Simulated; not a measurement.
**Structure search for Li3SiN2**

Theory: DFT PBE, scalar-relativistic, plane waves, PAW. All cells share a 420 eV cutoff and Γ-centred k meshes spaced at most about 0.3 Å⁻¹ (about 0.25 or finer for metals, 2π included). No spin polarisation.

Energies over the elements count from the elements' standard structures at the same level (N₂ as a molecule), with no fitted energy shifts.

All energies are static (0 K, no zero-point motion). Only the structures computed here compete, so a lower one can exist. No dispersion correction is applied, so the spacing and binding between layers, chains or molecules are poorly described (P4/mmm at 18.3 Å³/atom), and this can change margins and order among such cells. Kohn–Sham gaps at this level usually fall short of measured ones. In P4mm, P4/mmm at 18.3 Å³/atom, P4/mmm at 11.1 Å³/atom, P4/mmm at 10.7 Å³/atom, P6/mmm and others an odd number of electrons in the primitive cell allows no gap without spin; a larger cell or a magnetic state could open one.

Invented guesses were relaxed alike, and ends that match in structure were merged. ΔE counts from the first row. Coordination counts N atoms around Li and Si (those within 1.25 times the shortest such distance or 1.15 times the sum of covalent radii, 1.27 where that leaves under three; a plus sign parts nearer from farther groups; the shortest distance is added where it exceeds 1.18 times the sum of covalent radii; a slash parts the counts of unlike sites). The ends were matched against large subsets of the Crystallography Open Database and the Materials Project, so a missing match doesn't prove that a structure is unreported.

```csv
#,reached from,type and space group,atoms,Å³/atom,coordination,ΔE (meV/atom),gap on mesh (eV),in databases
1,"a relaxed cell, shaken at random and relaxed again",P1 (No. 1),12,12.0,"Li 3/2+2/4, Si 2/3",0,0.70,no match
2,Zr2P3S type (P4mm),P4mm (No. 99),6,8.7,"Li 4/1+4, Si 1",334,0.00,no match
3,random cell,P4/mmm (No. 123),6,18.3,"Li 4/8 from 4.7 Å, Si 4",504,0.00,no match
4,Li3Tl2Cd type (P4/mmm),P4/mmm (No. 123),6,11.1,"Li 4/8 from 2.9 Å, Si 2",593,0.00,no match
5,random cell,P4/mmm (No. 123),6,10.7,"Li 2, Si 2",819,0.00,no match
6,LaZn2Ni3 type (P6/mmm),P6/mmm (No. 191),6,8.9,"Li 4, Si 6 from 2.6 Å",950,0.00,no match
7,Li2ZnCu3 type (R-3m),R-3m (No. 166),6,10.4,"Li 2, Si 6 from 2.4 Å",1438,0.00,no match
```

The lowest: Space group P1 (No. 1), triclinic, a = 3.738 Å, b = 5.393 Å, c = 8.090 Å, α = 108.4°, β = 90.2°, γ = 109.9°. Li on its first site has 3 N at 1.95–2.03 Å and 3 Li at 2.36–2.51 Å; Li on its second site is surrounded by 1 N at 2.15 Å, 2 N at 2.28 Å, 1 Li at 2.29 Å and 2 Li at 2.44–2.45 Å; around Li on its third site lie 2 N at 2.01 Å, 1 N at 2.17 Å, 1 N at 2.30 Å and 4 Li at 2.36–2.50 Å; Si on its first site has 3 N at 1.66–1.74 Å and 1 Li at 2.54 Å; N on its first site is surrounded by 1 Si at 1.67 Å and 5 Li at 1.95–2.10 Å; 7 more sites not described. Its energy over the elements is −0.611 eV/atom. It lies below the elements, which doesn't yet make it stable against other compounds or structures. An observed structure of this formula, if there is one, may be missing.

```
Li Si N
1.0
     3.73808    0.00000    0.00000
    -1.83362    5.07191    0.00000
    -0.02881   -2.72994    7.61511
Li Si N
6 2 4
Direct
  0.93788 0.20444 0.82121
  0.94022 0.22354 0.33505
  0.30271 0.93523 0.68053
  0.28002 0.89465 0.25027
  0.74349 0.83583 0.96454
  0.77953 0.88984 0.46807
  0.56215 0.45737 0.66319
  0.55887 0.43676 0.08089
  0.73676 0.80089 0.69856
  0.72287 0.77865 0.20033
  0.51774 0.36830 0.85354
  0.41777 0.17449 0.48382
```

The second: Space group P4mm (No. 99), tetragonal, a = 3.202 Å, c = 5.068 Å. Li on a site of symmetry 2mm has 4 N at 2.10–2.11 Å, 6 Li at 2.26–2.39 Å and 2 Si at 2.57 Å; around Li on a site of symmetry 4mm lie 1 N at 1.92 Å, 4 N at 2.30 Å, 4 Li at 2.39 Å and 4 Si at 2.60 Å; Si is surrounded by 1 N at 1.70 Å, 4 N at 2.35 Å and 8 Li at 2.57–2.60 Å; around N on its first site lie 1 Si at 1.70 Å and 4 Li at 2.10 Å; 1 more site not described. Counting N atoms around Li and Si, the first has Li 3/2+2/4, Si 2/3 and the second has Li 4/1+4, Si 1. Shaken at random and relaxed again, row 7 falls into row 1, 1.44 eV/atom lower, so it is a saddle point or a shallow minimum. Cells without such a test can be saddle points.

```yaml
crystal:
  lattice:
    - [3.20249, 0.00000, 0.00000]
    - [0.00000, 3.20249, 0.00000]
    - [0.00000, 0.00000, 5.06833]
  atoms:
    - { symbol: Li, position: [0.50000, 0.00000, 0.00856] }
    - { symbol: Li, position: [0.00000, 0.50000, 0.00856] }
    - { symbol: Li, position: [0.00000, 0.00000, 0.35833] }
    - { symbol: Si, position: [0.50000, 0.50000, 0.61143] }
    - { symbol: N, position: [0.50000, 0.50000, 0.27556] }
    - { symbol: N, position: [0.00000, 0.00000, 0.73757] }
```

Some types were kept out of the candidates beforehand, so the set may lack a known form.
